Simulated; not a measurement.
# KV₃Se₂O₁₂: 51V NMR of the central transition

Cell: a measured structure from the Crystallography Open Database (COD), its atoms then relaxed with PBE in this cell.

Space group P6_3 (No. 173); a = 7.1210, c = 11.4000 Å, γ = 120.00°.

| site | Wyckoff | site symmetry | x | y | z |
| --- | --- | --- | --- | --- | --- |
| K | 2b | 3.. | 0.3333 | 0.6667 | 0.9405 |
| V | 6c | 1 | 0.7877 | 0.1216 | 0.7843 |
| Se9 | 2b | 3.. | 0.3333 | 0.6667 | 0.5136 |
| Se11 | 2a | 3.. | 0.0000 | 0.0000 | 0.0600 |
| O13 | 6c | 1 | 0.8029 | 0.2169 | 0.9491 |
| O19 | 6c | 1 | 0.8804 | 0.1346 | 0.6254 |
| O25 | 6c | 1 | 0.7458 | 0.8756 | 0.8174 |
| O31 | 6c | 1 | 0.5405 | 0.0796 | 0.7582 |

One atom of each set is listed.

Computed with an electronic-structure code: DFT, r2SCAN, plane waves and PAW, scalar-relativistic, 500 eV cutoff, Γ-centred 4×4×2 k-points, Fermi–Dirac smearing 0.02 eV.

51V has I = 7/2 and Q = -52.00 mb (Pyykkö 2018); at 14.1 T its Larmor frequency is ν₀ = 158.1 MHz. Only the quadrupole interaction is simulated: positions count from each site's isotropic chemical shift, and J coupling is left out, as are shift anisotropy and dipolar coupling, which fast spinning averages.

(1) Simulate the second-order pattern (fast magic-angle spinning, Gaussian broadening 0.1 kHz) of site V (6 O at 1.66–2.16 Å).

## Answers

(1) The calculation gives C_Q = 7.21 MHz and η = 0.63, so ν_Q = 0.515 MHz and the centre of gravity lies at -6.01 ppm (-0.951 kHz).

(offset (kHz), height): (-2.353, 0), (-2.274, 2), (-2.195, 7), (-2.116, 9), (-2.037, 9), (-1.958, 10), (-1.879, 18), (-1.800, 24), (-1.721, 26), (-1.642, 28), (-1.564, 30), (-1.485, 32), (-1.406, 36), (-1.327, 43), (-1.248, 72), (-1.169, 100), (-1.090, 82), (-1.011, 74), (-0.932, 76), (-0.853, 86), (-0.774, 89), (-0.695, 70), (-0.616, 59), (-0.537, 53), (-0.458, 48), (-0.379, 44), (-0.300, 42), (-0.221, 39), (-0.143, 36), (-0.064, 24), (0.015, 4), (0.094, 0)

The largest force is 0.7 eV/Å, so the atoms aren't at the calculated equilibrium and relaxing them would move these values.

Timing: the run behind this (36 atoms in its input) needed 4.4 min on one thread of Arm Neoverse V1, with a peak memory of 2.1 GiB. Launch command: `dft run input.yaml --threads 1 --pin off --max-ram 3072MiB --backend cpu --events-out ev --progress --plain --runs-dir out`. The host was shared, and the program was a development build.
